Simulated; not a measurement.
# Mo/AlN/W: conductance against the thickness of the layer, part 3 of 6

Wanted: T(E), the conductance and its decay constant for Mo/AlN/W. The lower electrode is Mo bcc(001), the upper one W bcc(001); the barrier is AlN zinc blende(001) (Al and N faces). In the first transport cell, after relaxation, the nearest pair of electrode and barrier is Mo–Al at 2.82 Å, at a slant, at the lower face and W–N at 2.50 Å, at a slant, at the upper one. All share a net of side 3.15 Å, which strains the lower electrode by +0.0 %, the upper one by -0.6 % and the barrier by +1.2 %, against typed lattice constants near PBE's. The first steps treat the bulk electrodes alone.

PBE DFT, plane waves, PAW files (the session's first sound run).

So far. Step 4 (Relaxation): The largest force component on a free atom ends at 0.0058 eV/Å. At one or more of this run's solves the program warned of density in the dipole ramp over its bound, where dipole, forces and levels can be off.

**5. The open system: T(E)**

This step: PBE DFT, plane waves, PAW files; ballistic transmission by layer matching between semi-infinite leads.

System of this step: Mo/AlN/W. The cell holds 30 atoms: 11 Mo, 4 Al, 4 N and 11 W. Cell: a = 3.150 Å, b = 3.150 Å, c = 56.326 Å, α = 90.0°, β = 90.0°, γ = 90.0°. Regions: left electrode, 11 atoms (11 Mo); barrier, 8 atoms (4 Al and 4 N); right electrode, 11 atoms (11 W). Vacuum lies along c.

The relaxed core is set between ideal electrode layers (this cell holds 8 atomic planes between the electrodes; where that differs from the relaxed slab, whole periods were copied in or cut out without a new relaxation), which the solver continues as semi-infinite leads. A wide energy window on a coarse mesh (10×10) shows where the Fermi level lies against the barrier's bands; the projected density of states shows how far the metals' states reach in.

The input, input.yaml:

```yaml
crystal:
  lattice:
    - [3.15, 0.0, 0.0]
    - [0.0, 3.15, 0.0]
    - [0.0, 0.0, 56.3262230496]
  atoms:
    - { symbol: Mo, position: [0.0, 0.0, 0.1242760409] }
    - { symbol: Mo, position: [0.5, 0.5, 0.1523909621] }
    - { symbol: Mo, position: [0.0, 0.0, 0.1805058833] }
    - { symbol: Mo, position: [0.5, 0.5, 0.2086208045] }
    - { symbol: Mo, position: [0.0, 0.0, 0.2367357257] }
    - { symbol: Mo, position: [0.5, 0.5, 0.2648506469] }
    - { symbol: Mo, position: [0.0, 0.0, 0.2929655681] }
    - { symbol: Mo, position: [0.5, 0.5, 0.3210804893] }
    - { symbol: Mo, position: [0.0, 0.0, 0.3491954105] }
    - { symbol: Mo, position: [0.5, 0.5, 0.3773103316] }
    - { symbol: Mo, position: [0.0, 0.0, 0.4025266814] }
    - { symbol: Al, position: [0.5, 0.5, 0.4332480866] }
    - { symbol: "N", position: [0.0, 0.5, 0.4542019797] }
    - { symbol: Al, position: [0.0, 0.0, 0.4729858502] }
    - { symbol: "N", position: [0.5, 0.0, 0.4926425807] }
    - { symbol: Al, position: [0.5, 0.5, 0.5114819532] }
    - { symbol: "N", position: [0.0, 0.5, 0.5311941383] }
    - { symbol: Al, position: [0.0, 0.0, 0.5503859387] }
    - { symbol: "N", position: [0.5, 0.0, 0.5720122342] }
    - { symbol: W, position: [0.0, 0.5, 0.5921089085] }
    - { symbol: W, position: [0.5, 0.0, 0.6193191645] }
    - { symbol: W, position: [0.0, 0.5, 0.6478085862] }
    - { symbol: W, position: [0.5, 0.0, 0.6762980078] }
    - { symbol: W, position: [0.0, 0.5, 0.7047874294] }
    - { symbol: W, position: [0.5, 0.0, 0.733276851] }
    - { symbol: W, position: [0.0, 0.5, 0.7617662726] }
    - { symbol: W, position: [0.5, 0.0, 0.7902556942] }
    - { symbol: W, position: [0.0, 0.5, 0.8187451159] }
    - { symbol: W, position: [0.5, 0.0, 0.8472345375] }
    - { symbol: W, position: [0.0, 0.5, 0.8757239591] }
kpoints:
  mp_grid: { grid: [8, 8, 1] }
scf:
  occupations: { method: fermi_dirac, width: 0.1 }
  max_iter: 150
hamiltonian:
  xc: pbe
output:
  transmission:
    kmesh: [10, 10]
    e_range: [-3, 3]
    de: 0.1
    leads: [[4, 5], [24, 25]]
  dos: { projected: true, e_range: [-6, 5], de: 0.05 }
  write_potential: true
  write_density: true
  volumetric_format: npy
  elf: true
```

Command:

```sh
> dft run input.yaml --threads 4 --pin off --max-ram 12288MiB --backend cpu --events-out ev --progress --plain --runs-dir out
```

Numbers of over 12 decimals in the logs are rounded to 6 here.

What it wrote:

```text
[...]
Crystal: 30 atoms, lattice volume = 558.897 Å³
Basis set: ecut = 420 eV, 11029 PW (Γ)
Bands: 204, of which v1, the nominal top of the filled ones, is band 170 counted from 1 (169 counted from 0)
Symmetry: 4 space group operations
[...]
k-points: 25 of 64
[...]
SCF iter   1: F=—  HF=-172436.753839 eV  |F-HF|=—  |Δ(HF+E_count)|=         —  Δρ=9.94e-3  dr2=4.78e1  ethr=1.77e-3  ⟨swp⟩=8.2  Hψ=23607  notcnv=0
[...]
SCF iter  10: F=-172436.404163 eV  HF=-172436.404163 eV  |F-HF|=1.14e-8  |Δ(HF+E_count)|=   1.19e-8  Δρ=1.13e-6  dr2=2.42e-8  ethr=2.94e-11  ⟨swp⟩=8.4  Hψ=13742  notcnv=0
SCF 1 converged in 10 iterations: F = -172436.404163 eV  dr2 = 2.42e-8
[...]
transmission: 231 of 2304 steps passed
transmission: 461 of 2304 steps passed
[...]
transmission: 2304 of 2304 steps passed
WARN: The output density's exchange-correlation potential varies sharply where the density is thin. Do not read a vacuum level from v_tot or v_xc, or from such a field of the output density. On a cell that repeats whose density bears no net charge and no dipole along the vacuum's axis use v_es (v_loc + v_h of the components); under efield.dipole_correction with no amplitude use v_es + v_field, which holds any externa [...]
SCF converged after 10 iterations
Free energy (F): -172436.404163 eV
[...]
Internal energy: -172435.855653 eV  (E = F + TS)
E sigma→0 (E₀):  -172436.129908 eV
Entropy (-TS):   -0.548509 eV (-18.284 meV/atom)
Fermi energy:    14.063451 eV
[...]
--- Band table (eV; the first three rows and the last of 25) ---
  k-point 0: bands = [... 166 lower, 13.4490, 13.5579, 13.6435, 13.7124, 13.7185, 13.7860, 13.8378, 13.9404, ... 30 higher]
  k-point 1: bands = [... 166 lower, 13.5202, 13.7822, 13.8488, 13.9185, 13.9404, 13.9530, 14.0976, 14.1979, ... 30 higher]
  k-point 2: bands = [... 166 lower, 13.6338, 13.7058, 13.7302, 13.7777, 14.0050, 14.3464, 14.3880, 14.4161, ... 30 higher]
  k-point 24: bands = [... 166 lower, 14.7483, 15.0979, 15.2075, 15.5347, 15.6428, 15.8536, 15.8603, 15.9832, ... 30 higher]
--- Transmission ---
  basis      : 89 plane waves across, 64 finite elements along
  points     : 36, standing for a mesh of 10 x 10
  energies   : 61 from -3.000000 to 3.000000 eV about the Fermi level, 0.100000 eV apart; the leads are filled to 0.000000 eV, and channels, transmission and decay are at 0.000000 eV
  crystal 0  : Mo1, at the sites [4, 5], period 1.5836 Å, over 15.84 Å; its Hamiltonian steps by up to 60.4 meV: too much for a lead, lay more layers or, if its atoms are ordered, name the step of that order
    offset         : up to 0.0000 Å between an atom of the period and one for which it stands
    channels       : 1.620000e0 a spin
    conductance    : none, the energies end too early or step too widely for 300 K: set another output.transmission.e_range or a lower de, or, where they end at an eighth of basis.ecutwfc, a higher one
    slowest decay  : 0.0707 /Å at (0.2000, 0.5000)
  crystal 1  : W1, at the sites [24, 25], period 1.6047 Å, over 16.05 Å; its Hamiltonian steps by up to 31.7 meV: too much for a lead, lay more layers or, if its atoms are ordered, name the step of that order
[...]
channels       : 1.180000e0 a spin
[...]
slowest decay  : 0.0623 /Å at (0.3000, 0.2000)
  junction   : crystal 0 to crystal 1, 14.82 to 41.20 Å
    transmission   : 2.273393e-3 a spin
[...]
```

Run time: 7.1 min. Hardware: 4 threads of Intel Xeon Platinum 8488C (Sapphire Rapids), shared host; peak memory 4.3 GiB; 22 min of CPU time.

This step gave:

```yaml
free_energy: -172436.4042 eV
fermi_energy: 14.06 eV
level_to_which_the_leads_are_filled: 0 eV from the Fermi level
transmission_at_the_fermi_level_a_spin_zone_mean: 0.002273
channels_of_the_lower_lead: 1.62
channels_of_the_upper_lead: 1.18
potential_step_in_the_lower_lead: 60.4 meV
potential_step_in_the_upper_lead: 31.7 meV
```

One spin. Transmission, zone mean against energy, zero at the Fermi level:

energy (eV), transmission, zone mean and a bar:
```
    -3.00      0.094 #####################
    -2.90      0.135 ##############################
    -2.80      0.108 ########################
    -2.60      0.022 #####
    -2.40      0.044 ##########
    -2.20      0.004 #
    -2.00      0.010 ##
    -1.80      0.006 #
    -1.60      0.005 #
    -1.30      0.002 
    -1.10      0.002 
    -0.90      0.002 
    -0.70      0.001 
    -0.50      0.005 #
    -0.30      0.003 
    -0.10      0.003 
     0.00      0.002 
     0.10      0.002 
     0.30      0.003 
     0.50      0.011 ##
     0.70      0.002 
     0.90      0.006 #
     1.10      0.012 ##
     1.30      0.003 
     1.60      0.005 #
     1.80      0.010 ##
     2.00      0.058 #############
     2.20      0.026 ######
     2.40      0.051 ###########
     2.50      0.075 ################
     2.60      0.050 ###########
     2.70      0.118 ##########################
     2.80      0.081 ##################
     3.00      0.058 #############
```

One spin. Open channels, zone mean against energy, zero at the Fermi level:

```csv
energy (eV),lower lead,upper lead
-3.00,2.29,2.03
-2.70,2.13,2.03
-2.40,1.63,1.95
-2.10,2.07,3.11
-1.90,2.63,3.11
-1.60,3.11,2.55
-1.30,2.1,1.61
-1.00,1.9,1.38
-0.70,1.5,1.3
-0.40,1.46,0.94
-0.10,1.7,1.18
0.00,1.62,1.18
0.10,1.82,1.34
0.40,2.02,1.74
0.70,2.42,1.7
1.00,2.9,2.4
1.30,2.58,2.76
1.60,2.5,2.48
1.90,2.18,2.36
2.10,2.3,2.27
2.40,2.3,2.05
2.70,2.4,2.3
3.00,2.16,2.14
```

Transmission over k1 and k2. At 0.0000 eV from the Fermi level; zeros and values more than six decades under the largest are shown at that floor.

log10 of the mean of each cell; the least values stand at a floor. Values, 10 rows by 10 columns:
```
-7.2 -7.2 -7.2 -7.2 -3.7 -3.1 -3.7 -7.2 -7.2 -7.2
-7.2 -7.2 -7.2 -7.2 -2.4 -3.4 -2.4 -7.2 -7.2 -7.2
-7.2 -7.2 -7.2 -4.5 -3.1 -6.2 -3.1 -4.5 -7.2 -7.2
-3.3 -3.9 -7.2 -2.5 -2.1 -2.0 -2.1 -2.5 -7.2 -3.9
-2.8 -4.5 -4.2 -6.0 -1.2 -2.3 -1.2 -6.0 -4.2 -4.5
-3.3 -3.9 -7.2 -2.5 -2.1 -2.0 -2.1 -2.5 -7.2 -3.9
-7.2 -7.2 -7.2 -4.5 -3.1 -6.2 -3.1 -4.5 -7.2 -7.2
-7.2 -7.2 -7.2 -7.2 -2.4 -3.4 -2.4 -7.2 -7.2 -7.2
-7.2 -7.2 -7.2 -7.2 -3.7 -3.1 -3.7 -7.2 -7.2 -7.2
-7.2 -7.2 -7.2 -7.2 -3.0 -2.6 -3.0 -7.2 -7.2 -7.2
```
Columns: k1 (b1) from -0.5 to 0.4; rows upwards: k2 (b2) from -0.5 to 0.4.

Open channels of the lower lead over k1 and k2. At 0.0000 eV from the Fermi level.

Ten even steps from '0' (0.00) to '9' (4.00):
```
5200797002
0000272000
0002555200
9725999527
9975999579
9725999527
0002555200
0000272000
5200797002
5500999005
```
Columns: k1 (b1) from -0.5 to 0.4; rows upwards: k2 (b2) from -0.5 to 0.4.

Open channels of the upper lead over k1 and k2. At 0.0000 eV from the Fermi level.

Values, 10 rows by 10 columns:
```
0.00 0.00 0.00 0.00 1.00 2.00 1.00 0.00 0.00 0.00
0.00 0.00 0.00 0.00 1.00 3.00 1.00 0.00 0.00 0.00
0.00 0.00 0.00 1.00 2.00 2.00 2.00 1.00 0.00 0.00
4.00 1.00 1.00 2.00 2.00 4.00 2.00 2.00 1.00 1.00
4.00 2.00 3.00 2.00 4.00 4.00 4.00 2.00 3.00 2.00
4.00 1.00 1.00 2.00 2.00 4.00 2.00 2.00 1.00 1.00
0.00 0.00 0.00 1.00 2.00 2.00 2.00 1.00 0.00 0.00
0.00 0.00 0.00 0.00 1.00 3.00 1.00 0.00 0.00 0.00
0.00 0.00 0.00 0.00 1.00 2.00 1.00 0.00 0.00 0.00
2.00 0.00 0.00 0.00 4.00 4.00 4.00 0.00 0.00 0.00
```
Columns: k1 (b1) from -0.5 to 0.4; rows upwards: k2 (b2) from -0.5 to 0.4.

Projected DOS an atom over height of the atomic layer and energy from the Fermi level. Layers: Mo Mo Mo Mo Mo Mo Mo Mo Mo Mo Mo Al N Al N Al N Al N W W W W W W W W W W W; projections on atoms miss part of the total, and the computed bands can run out at the top of the range; a column is the mean of 2 neighbouring layers, the last of those left over.

Values in states/eV, 22 rows by 15 columns, each cell a mean:
```
1.96 1.73 1.50 1.37 1.39 0.56 0.06 0.02 0.07 0.58 0.97 0.86 0.81 0.79 1.14
1.46 1.17 1.16 1.17 1.13 0.61 0.07 0.02 0.05 0.51 0.81 0.72 0.81 0.70 0.97
1.16 0.84 0.92 0.86 0.82 0.53 0.07 0.02 0.09 0.88 0.64 0.63 0.68 0.58 0.97
1.12 0.71 0.94 0.90 0.78 0.59 0.08 0.03 0.11 0.93 0.61 0.61 0.52 0.42 0.85
1.40 0.51 0.41 0.43 0.42 0.50 0.08 0.03 0.10 0.75 0.42 0.28 0.30 0.42 1.39
1.40 0.57 0.49 0.51 0.56 0.85 0.13 0.04 0.10 0.85 0.53 0.32 0.30 0.41 1.47
1.26 0.57 0.50 0.54 0.54 0.95 0.11 0.03 0.05 0.51 0.35 0.32 0.33 0.35 0.85
1.05 0.75 0.73 0.72 0.73 1.02 0.11 0.02 0.04 0.42 0.43 0.51 0.50 0.52 0.74
1.26 1.35 1.34 1.27 0.98 0.66 0.08 0.01 0.03 0.32 0.50 0.72 0.75 0.91 0.94
1.37 1.56 1.73 1.82 1.40 0.82 0.10 0.02 0.03 0.40 0.93 1.35 1.53 1.53 1.33
1.38 1.06 1.16 1.21 1.24 0.72 0.10 0.03 0.04 0.46 1.23 1.65 1.70 1.44 1.27
1.36 1.07 0.97 1.01 1.11 0.69 0.15 0.09 0.08 0.53 1.19 1.13 0.94 1.02 1.26
1.50 1.60 1.75 1.61 1.58 0.69 0.57 0.51 0.27 0.66 1.44 1.27 1.31 1.50 1.53
1.52 1.72 1.69 1.72 1.84 0.67 0.93 0.95 0.59 0.70 1.41 1.51 1.65 1.30 0.84
1.21 0.87 0.76 0.80 1.06 0.68 0.69 0.99 0.70 0.75 1.53 1.44 1.26 1.05 0.63
0.87 1.48 1.40 1.31 1.38 0.64 0.68 0.90 0.83 0.67 0.89 0.53 0.45 0.60 1.16
0.78 1.28 1.38 1.41 1.28 0.61 0.60 0.87 0.87 0.78 0.64 0.47 0.48 0.60 1.06
0.68 1.45 1.12 1.12 1.34 0.47 0.44 0.53 0.72 0.88 0.83 0.87 0.99 1.07 0.61
0.32 0.94 1.22 1.18 1.07 0.36 0.43 0.38 0.59 0.74 0.90 1.16 1.17 1.09 0.60
0.12 0.28 0.36 0.40 0.35 0.27 0.47 0.28 0.46 0.89 0.86 0.85 0.83 0.88 0.51
0.09 0.14 0.18 0.13 0.18 0.34 0.47 0.41 0.38 0.56 0.70 0.71 0.65 0.70 0.37
0.05 0.11 0.11 0.14 0.11 0.21 0.31 0.31 0.36 0.59 0.64 0.62 0.70 0.65 0.32
```
Columns: height of the atomic layer (Å) from 7.79 to 48.5 (not evenly spaced); rows upwards: energy from the Fermi level (eV) from -6 to 1.45.

Electrostatic potential energy in the cb plane at fractional x = 0.000, with atoms of Mo and N and Al and W within 0.2 Å of it. With pseudopotentials it is smooth inside the atoms' cores, unlike the true potential.

Ten even steps from '0' (-53 eV) to '9' (16 eV), each cell a mean:
```
99877877999999877877899999999999999999999999
99987778999999987778987667999987568999986678
96468899999996468899973114799862125899852126
82027999999972028999861002699840003799730004
84138999999983148999862002799841004899840015
98788789999998788788985336899974347999974347
99977777999999977777998888999998889999998889
99878987999999878877899999999999999999999999
```
Columns run along c (16.0 Å, from fractional 0.44 to 0.72 of the cell; values clipped at the 3rd and 97th percentile), rows up along b (3.1 Å). Atoms in or near the plane, at fractional coordinates: N at (0.45, 0.50), Al at (0.47, 0.00), N at (0.53, 0.50), Al at (0.55, 0.00), W at (0.59, 0.50), W at (0.65, 0.50), W at (0.70, 0.50).

Valence density in the cb plane at fractional x = 0.000, with atoms of Mo and N and Al and W within 0.2 Å of it. It is the smooth field of the valence electrons, not physical close to the nuclei.

Ten even steps from '0' (0.1 e/Å³) to '9' (6.5 e/Å³), each cell a mean:
```
51000279830001599510000000000000000000000000
10000023310000233100000000000000000000000000
00000000000000000000001331000000001331000002
00000000000000000000003552000000003552000004
00000000000000000000002442000000002442000003
00000011100000011000000111000000000111000001
30000147620001366300000000000000000000000000
61000289940001699610000000000000000000000000
```
Columns run along c (16.0 Å, from fractional 0.30 to 0.59 of the cell), rows up along b (3.1 Å). Atoms in or near the plane, at fractional coordinates: Mo at (0.35, 0.00), Mo at (0.40, 0.00), N at (0.45, 0.50), Al at (0.47, 0.00), N at (0.53, 0.50), Al at (0.55, 0.00).

ELF in the cb plane at fractional x = 0.000, with atoms of Mo and N and Al and W within 0.2 Å of it. It is the smooth field of the valence electrons, not physical close to the nuclei.

Ten even steps from '0' (0.02) to '9' (0.86), each cell a mean:
```
72232486762333777731001342000110001342000221
42453256632443466521125899510100036899412322
24444321224444222222258899841000378899833335
45444543344344433443378238851001588238732337
34444432234444322332268569851001488569833336
23454233323443333321147999831100158999723323
62342378852433688721013676100110013686101321
73231574662323755730000110000110000110000221
```
Columns run along c (16.0 Å, from fractional 0.30 to 0.59 of the cell), rows up along b (3.1 Å). Atoms in or near the plane, at fractional coordinates: Mo at (0.35, 0.00), Mo at (0.40, 0.00), N at (0.45, 0.50), Al at (0.47, 0.00), N at (0.53, 0.50), Al at (0.55, 0.00).

At the Fermi level the transmission is 0.0023, as a zone mean for one spin on this coarse mesh. At the Fermi level the layers of this cell's barrier hold from 0.026 to 0.27 states an eV and atom. In the worse lead the potential repeats within 60 meV, which the program flags as too much for a lead, so G carries that doubt.

[end of part 3 of 6]

[Logs are printed without paths, hosts, clocks, repeated set-up lines and the standing remarks that a program may print on its own settings, such as how far it seeks lower states.]

[Hosts, paths, dates, database ids (printed as entryN), source tags and the programs' standing remarks are cut or masked in the printed files.]
